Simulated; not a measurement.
All numbers below come from DFT PBE, scalar-relativistic, plane waves, PAW. All cells share a 420 eV cutoff and Γ-centred k meshes spaced about 0.3 Å⁻¹ or finer (0.25 for metals, 2π included). No spin polarisation.

These relaxed cells of Si₂Ge₃ both derive from the diamond lattice, more or less distorted, and differ in how Si and Ge are arranged on its sites.

Cell 1.

```xyz
10
Lattice="1.9913 1.1497 16.2727 -1.9913 1.1497 16.2727 0.0000 -2.2993 16.2727" Properties=species:S:1:pos:R:3 pbc="T T T"
Si    0.0000    0.0000   28.0108
Si    0.0000    0.0000   10.9973
Si    0.0000    0.0000   20.8073
Si    0.0000    0.0000   37.8207
Ge    0.0000    0.0000    8.5704
Ge    0.0000    0.0000   40.2476
Ge    0.0000    0.0000   47.5777
Ge    0.0000    0.0000   30.4399
Ge    0.0000    0.0000    1.2404
Ge    0.0000    0.0000   18.3781
```

Cell 2.

```xyz
10
Lattice="-1.9904 1.9919 14.1005 1.9904 -1.9919 14.1005 1.9904 1.9919 -14.1005" Properties=species:S:1:pos:R:3 pbc="T T T"
Si    1.9904    0.9959   -2.0029
Si    0.0000    2.9878    0.6697
Si    0.0000    0.9959   16.1034
Si    1.9904   -0.9959   13.4309
Ge    1.9904    0.9959    9.2393
Ge    1.9904   -0.9959    7.7808
Ge    0.0000    0.9959   10.7036
Ge    1.9904    0.9959    3.3969
Ge    0.0000    0.9959    4.8612
Ge    0.0000    2.9878    6.3197
```

Question: Which ordering is lower in energy, and by how much?

Answer: Cell 2 (Imma) is lower; cell 1 (R-3m) lies 5 meV/atom higher. Cell 2, 22.4 Å³/atom, gap 0.29 eV on its mesh: Si on its first site has 2 Si at 2.40 Å and 2 Ge at 2.43 Å; Si on its second site is surrounded by 4 Si at 2.40 Å; Ge on its first site has 4 Ge at 2.47 Å; Ge on its second site has 4 Ge at 2.47 Å; 1 more site not described. Cell 1, 22.4 Å³/atom, gap 0.27 eV on its mesh: Si on its first site has 3 Si at 2.42 Å and 1 Ge at 2.43 Å; Si on its second site is surrounded by 3 Si at 2.42 Å and 1 Ge at 2.43 Å; around Ge on its first site lie 1 Si at 2.43 Å and 3 Ge at 2.46 Å; Ge on its second site is surrounded by 4 Ge at 2.46–2.48 Å; 1 more site not described.

Kohn–Sham gaps at this level usually fall short of measured ones. Small gaps are read on the mesh alone, and bands can cross between its points. With atoms moved at random, cell 2 came back. Cell 1 had no clear such test and can be a saddle point. Other orderings may lie lower.

Of two of the runs behind this (PBE cell relaxation; inputs of 10 atoms), the shorter took 4.6 min of wall time and the longer 6.7 min, on one thread of Intel Xeon 6975P-C (Granite Rapids). Launch command: `dft run input.yaml --threads 1 --pin off --max-ram 2560MiB --backend cpu --events-out ev --progress --plain --runs-dir out`. The hosts were shared, and the program was a development build.
